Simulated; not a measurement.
**Al started on a Ga site in wurtzite GaN, 96 atoms, charge 0**

All numbers come from an electronic-structure code (PAW, plane waves, no spin–orbit coupling) at the single k point (¼, ¼, ¼) without its symmetry partners. The atoms were relaxed with PBEsol in a fixed cell; other functionals are single points on those atoms unless said otherwise. The valence top and gap of the host come from its small cell on a dense mesh, with the band extrema sought between the mesh points, lined up by the mean potential, PBEsol gap 1.87 eV, HSE06 gap 3.19 eV.

Relaxed structure:

```
Ga N Al
1.0
     9.54824    0.00000    0.00000
     0.00000   11.02535    0.00000
     0.00000    0.00000   10.37124
Ga N Al
47 48 1
Direct
  0.16671 0.08338 0.24974
  0.16672 0.08338 0.74973
  0.99993 0.33325 0.24972
  0.99993 0.33331 0.74974
  0.49993 0.08334 0.24966
  0.49993 0.08329 0.74973
  0.33359 0.33350 0.25059
  0.33396 0.33369 0.74872
  0.16658 0.58328 0.24966
  0.16658 0.58328 0.74969
  0.99993 0.83337 0.24978
  0.99992 0.83339 0.74967
  0.83316 0.08339 0.24975
  0.83315 0.08338 0.74973
  0.66627 0.33349 0.25058
  0.66590 0.33368 0.74875
  0.49993 0.58291 0.25056
  0.49994 0.58255 0.74877
  0.33336 0.83317 0.24973
  0.33331 0.83315 0.74971
  0.83326 0.58329 0.24967
  0.83327 0.58328 0.74970
  0.66650 0.83318 0.24974
  0.66654 0.83316 0.74972
  0.00000 0.16661 0.49980
  0.00000 0.16659 0.99973
  0.33378 0.16741 0.49964
  0.33339 0.16691 0.99966
  0.16729 0.41655 0.49959
  0.16689 0.41651 0.99967
  0.99999 0.66669 0.49971
  0.99999 0.66664 0.99967
  0.66620 0.16741 0.49963
  0.66660 0.16691 0.99967
  0.49999 0.41660 0.99966
  0.33385 0.66582 0.49960
  0.33357 0.66640 0.99965
  0.16699 0.91664 0.49972
  0.16674 0.91661 0.99974
  0.83265 0.41655 0.49960
  0.83310 0.41652 0.99968
  0.66613 0.66585 0.49961
  0.66641 0.66641 0.99966
  0.49999 0.91656 0.49976
  0.49999 0.91661 0.99970
  0.83300 0.91666 0.49973
  0.83324 0.91662 0.99975
  0.99999 0.16656 0.18808
  0.99999 0.16660 0.68810
  0.33336 0.16698 0.18822
  0.33337 0.16667 0.68798
  0.16690 0.41645 0.18825
  0.16659 0.41661 0.68795
  0.99997 0.66665 0.18800
  0.99998 0.66668 0.68806
  0.66661 0.16697 0.18822
  0.66660 0.16666 0.68798
  0.49997 0.41659 0.18777
  0.49999 0.41661 0.68305
  0.33362 0.66640 0.18820
  0.33333 0.66653 0.68795
  0.16676 0.91663 0.18813
  0.16675 0.91666 0.68804
  0.83307 0.41646 0.18826
  0.83335 0.41660 0.68796
  0.66633 0.66641 0.18821
  0.66664 0.66655 0.68796
  0.49998 0.91666 0.18803
  0.49997 0.91660 0.68808
  0.83321 0.91663 0.18814
  0.83320 0.91666 0.68805
  0.16700 0.08363 0.43810
  0.16668 0.08332 0.93810
  0.99989 0.33334 0.43810
  0.99991 0.33329 0.93815
  0.49989 0.08321 0.43794
  0.49990 0.08332 0.93811
  0.33697 0.33524 0.43948
  0.33349 0.33344 0.93729
  0.16648 0.58327 0.43791
  0.16660 0.58322 0.93809
  0.99990 0.83354 0.43810
  0.99990 0.83334 0.93803
  0.83282 0.08366 0.43811
  0.83313 0.08332 0.93810
  0.66289 0.33521 0.43947
  0.66631 0.33343 0.93731
  0.49991 0.57940 0.43942
  0.49990 0.58295 0.93730
  0.33349 0.83270 0.43807
  0.33327 0.83314 0.93808
  0.83329 0.58327 0.43793
  0.83320 0.58323 0.93810
  0.66632 0.83274 0.43808
  0.66653 0.83314 0.93809
  0.50001 0.41663 0.49908
```

Chemical potentials μ are those of reference phases of the elements at zero temperature by the same functional (the usual solids, diamond for C, grey Sn, and the molecules H2, N2, O2, F2, Cl2, Br2 and S8).

```csv
functional,E(defect) − E(host) − Σ nμ + q·E_VBM (eV),monopole (eV),alignment (eV),formation energy at E_F = VBM (eV),moment (μB),"wall time, shared host"
PBEsol,-1.73,0.00,0.00,-1.73,0 (no spin),7.8 s on NVIDIA GB300 (relaxation)
```

(1) Estimate the formation energy and moment that HSE06 gives on these atoms.

HSE06 one-electron levels near the gap (the ten most localised at most), from the host's valence top:

```csv
level (eV),spin,filling,atoms sharing it,element of the atom with most weight
-0.28,both,2.00,63.0,spread
-0.18,both,2.00,62.5,spread
```

All elements are taken at their own reference at once; growth conditions shift these energies, within the limits that competing phases set.

One k point and a cell of this size can leave errors of several tenths of an eV in such numbers.

Answers

(1) -1.86 eV at E_F = VBM, moment 0 (no spin).
